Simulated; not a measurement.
## Relaxing tantalum (beta-Sn type)

Level of theory: DFT, revPBE, plane waves (420 eV) with PAW, scalar-relativistic. The PAW files were generated under PBE, with cores re-solved for the functional.

k-point mesh 13×13×9, Fermi-Dirac smearing 0.1 eV, no spin polarisation. Cell and atoms relax.

Starting structure:

```yaml
crystal:
  lattice:
    - [-2.5897358194, 2.5897358194, 1.4139957574]
    - [2.5897358194, -2.5897358194, 1.4139957574]
    - [2.5897358194, 2.5897358194, -1.4139957574]
  atoms:
    - { symbol: Ta, position: [0.0, 0.0, 0.0] }
    - { symbol: Ta, position: [0.75, 0.25, 0.5] }
hamiltonian:
  xc: revpbe
  pseudopotentials:
    kind: paw
    paw:
      Ta: "pseudopotentials/Ta.paw"
basis:
  ecutwfc: 420
  fft_grid_basis: typed
kpoints:
  mp_grid: { grid: [13, 13, 9], shift: [0, 0, 0] }
magnetization:
  spin_polarized: false
scf:
  occupations: { method: fermi_dirac, width: 0.1 }
relax:
  max_steps: 60
  f_tol: 0.01
  cell: {}
```

Task: What cell does the relaxation end in?

Result: Fddd with a = 2.903 Å, b = 5.220 Å, c = 9.990 Å; 18.92 Å³ per atom against 18.97 at the start (-0.2 %).

The cell has left the beta-Sn structure type; it ends in Fddd.

Task: How much energy does the relaxation gain?

Result: 663.2 meV per atom.

Path of the relaxation (the plane waves are chosen anew near the end, which can shift the energy a little):

```csv
step,E − E(final) (meV/atom),V (Å³/atom),P (GPa),max force (eV/Å)
0,663.19,18.967,8.47,0.001
1,634.10,19.945,0.02,0.001
2,633.06,19.966,-0.12,0.002
3,594.20,19.948,-0.67,0.002
4,471.08,19.817,-1.82,0.001
5,326.56,19.540,-2.25,0.000
6,212.51,18.959,0.74,0.002
7,117.23,18.554,3.46,0.008
8,51.21,18.498,3.21,0.003
9,27.15,18.595,1.62,0.006
10,25.34,18.793,-0.29,0.005
11,25.12,18.764,0.13,0.004
12,25.10,18.775,0.00,0.003
13,3.90,18.775,1.37,0.003
14,0.24,18.899,0.27,0.026
15,0.07,18.923,0.01,0.005
16,0.07,18.924,0.00,0.001
17,0.00,18.924,0.00,0.001
```

The k-point mesh keeps fewer symmetry operations than the starting structure has, so the cell can leave it.

Timing: the revPBE relaxation behind this (2 atoms in its input) took 2.3 min of wall time on 2 threads of Arm Neoverse V1. The host was shared, so the time is rough. The program was a development build.
